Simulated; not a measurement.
Level of theory: DFT PBE, scalar-relativistic, plane waves, PAW. All cells share a 420 eV cutoff and Γ-centred k meshes spaced about 0.3 Å⁻¹ or finer (0.25 for metals, 2π included). No spin polarisation.

These are static total energies at zero pressure.

Two forms of Hf2Cl5 were relaxed alike.

A.

```
Hf Cl
1.0
     2.51365   -7.27418    0.00000
     2.51365    7.27418    0.00000
     0.00000    0.00000    4.97950
Hf Cl
2 5
Direct
  0.17768 0.82232 0.00000
  0.82232 0.17768 0.00000
  0.17070 0.82930 0.50000
  0.82930 0.17070 0.50000
  0.00000 0.00000 0.00000
  0.35399 0.64601 0.00000
  0.64601 0.35399 0.00000
```

B.

```
Hf Cl
1.0
     7.96346   -1.59045    0.00000
     7.96346    1.59045    0.00000
    -0.22907    0.00000    7.13202
Hf Cl
2 5
Direct
  0.55212 0.55212 0.31278
  0.44788 0.44788 0.68722
  0.91764 0.91764 0.38889
  0.82832 0.82832 0.76500
  0.17169 0.17169 0.23500
  0.08236 0.08236 0.61111
  0.00000 0.00000 0.00000
```

Question: Which form is favoured at zero pressure, and by what margin per atom?

Answer: A is lower, by 58 meV/atom. A has space group Cmmm (No. 65), 26.0 Å³/atom and no gap on its mesh; B has space group C2/m (No. 12), 25.8 Å³/atom and no gap. Counting Cl atoms around Hf (those within 1.25 times the shortest such distance or 1.15 times the sum of covalent radii, 1.27 where that leaves under three), A has Hf 6 and B has Hf 8. Both come from trial cells of a structure search, whose lowest cell (C2/m, 30.1 Å³/atom) lies 35 meV/atom below the lower of the two.

Weakly bound directions are ill-defined at this level, which has no dispersion term (C2/m), and this can change margins and order among such cells. These runs have no spin–orbit coupling, which can matter for Hf. In Cmmm, C2/m an odd number of electrons in the primitive cell allows no gap without spin; a larger cell or a magnetic state could open one. Cells relaxed within their symmetry can be saddle points. Some candidate types were left out of the draw beforehand, so a known form may be missing.

Cost: 3 of the runs behind this (PBE cell relaxation; inputs of 7 atoms) needed 1.9 to 18 min of wall time each, on one thread of Arm Neoverse V2. Launch command: `dft run input.yaml --threads 1 --pin off --max-ram 2560MiB --backend cpu --events-out ev --progress --plain --runs-dir out`. The hosts were shared, so the times are rough. The program was a development build.
